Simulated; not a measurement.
**CsCl-type ZrIr**

The computed numbers are results of PBEsol, scalar-relativistic (no spin polarisation) in a plane-wave PAW code at 420 eV, 10×10×10 k-mesh, Gaussian smearing of 0.05 eV; PAW files: the program's generated set soft_2.

```
Zr Ir
1.0
     3.26751    0.00000    0.00000
     0.00000    3.26751    0.00000
     0.00000    0.00000    3.26751
Zr Ir
1 1
Direct
  0.00000 0.00000 0.00000
  0.50000 0.50000 0.50000
```

The start was a prototype's sites filled with these elements; the Crystallography Open Database holds the compound in this structure.

Path: Γ–X–M–Γ–R–X | R–M, with Γ = (0.000, 0.000, 0.000), X = (0.000, 0.500, 0.000), M = (0.500, 0.500, 0.000), R = (0.500, 0.500, 0.500) in reciprocal vectors of the calculation's cell.

Levels between -5 and 3 eV from the Fermi level at the path's named points:
```tsv
point	below E_F (eV)	above E_F (eV)
Γ	-2.58 -2.58 -2.58	1.29 1.29
X	-4.25 -4.03 -2.69 -2.69 -1.86 -1.56 -0.18	0.46 0.46 2.88
M	-4.08 -4.08 -0.78 -0.53	0.65 0.65 1.97
R	-3.74 -3.74 -3.74 -2.66 -2.66 -2.66 -0.70 -0.70	2.85
```

(1) By these bands, is it a metal or an insulator, and if it has a gap, where are the band edges on this path?

Answer:

(1) A metal: bands cross the Fermi level.

The calculation's cell holds 29 valence electrons, an odd number. Without magnetic order each band takes two, so one stays part-filled and the crystal must be a metal. (Only strong correlation, outside this picture, could make a Mott insulator of it.)

Spin–orbit coupling, which matters for such heavy elements, is left out. The relaxed cell is 4 % smaller in volume than the cell of this structure in the Crystallography Open Database (18.26 Å³/atom, 1980).

The PBEsol single point behind this (2 atoms in its input) took 3.8 s of wall time on 4 threads (processor not recorded). The program was a development build.
